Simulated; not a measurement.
# SnTe (zincblende type): the cost of one run

Method: DFT PBEsol, with the methods named in each step.

### 1 The starting structure

The structure is cubic, space group F-43m (No. 216). The conventional cell has a = 7.075 Å, b = 7.075 Å, c = 7.075 Å, α = 90.00°, β = 90.00°, γ = 90.00°. Sn (site symmetry -43m) has 4 Te at 3.06 Å in its first shell of neighbours. Around Te (site symmetry -43m) lie 4 Sn at 3.06 Å.

As a file:

```cif
data_structure
_symmetry_space_group_name_H-M 'F-43m'
_symmetry_Int_Tables_number 216
_cell_length_a 7.0750
_cell_length_b 7.0750
_cell_length_c 7.0750
_cell_angle_alpha 90.000
_cell_angle_beta 90.000
_cell_angle_gamma 90.000
_cell_volume 354.14
loop_
_atom_site_label
_atom_site_type_symbol
_atom_site_symmetry_multiplicity
_atom_site_Wyckoff_symbol
_atom_site_fract_x
_atom_site_fract_y
_atom_site_fract_z
_atom_site_occupancy
Sn1 Sn 4 a 0.00000 0.00000 0.00000 1
Te1 Te 4 d 0.25000 0.25000 0.75000 1
```

The file gives the conventional cell by its symmetry; the runs use the cell typed in the input.

Whether this phase is the stable one at these pressures isn't tested.

Atoms are numbered in the order of the input: Sn1, Te2.

### 2 The reference volume, LAPW

File input.yaml:

```yaml
crystal:
  lattice:
    - [0.0, 3.5374920829, 3.5374920829]
    - [3.5374920829, 0.0, 3.5374920829]
    - [3.5374920829, 3.5374920829, 0.0]
  atoms:
    - { symbol: Sn, position: [0.0, 0.0, 0.0] }
    - { symbol: Te, position: [0.25, 0.25, 0.25] }
kpoints:
  mp_grid: { grid: [12, 12, 12] }
  band_path:
    path:
      - [0.0, 0.0, 0.0]
      - [-0.5, -0.5, 0.0]
      - [-0.375, -0.375, 0.25]
      - [-0.375, 0.0, 0.375]
      - [0.0, 0.0, 0.0]
      - [0.0, 0.0, 0.5]
      - [-0.5, -0.25, 0.25]
      - [-0.5, -0.5, 0.0]
    npoints: 14
scf:
  occupations: { method: fermi_dirac, width: 0.1 }
hamiltonian:
  xc: pbesol
  pseudopotentials: { kind: all_electron, lapw: { basis_error: 0.001 } }
output:
  forces: true
  stress: true
  eigenvalues: true
  populations: true
  dos: { projected: true, de: 0.2, e_range: [-14, 8] }
```

Run with:

```
dft run input.yaml --threads 1 --pin off --max-ram 2048MiB --backend cpu --events-out ev --progress --plain --runs-dir out
```

Q: Estimate wall time and peak memory on 1 thread of Arm Neoverse V1, shared host.

About 56 s, with a peak of 0.4 GiB.
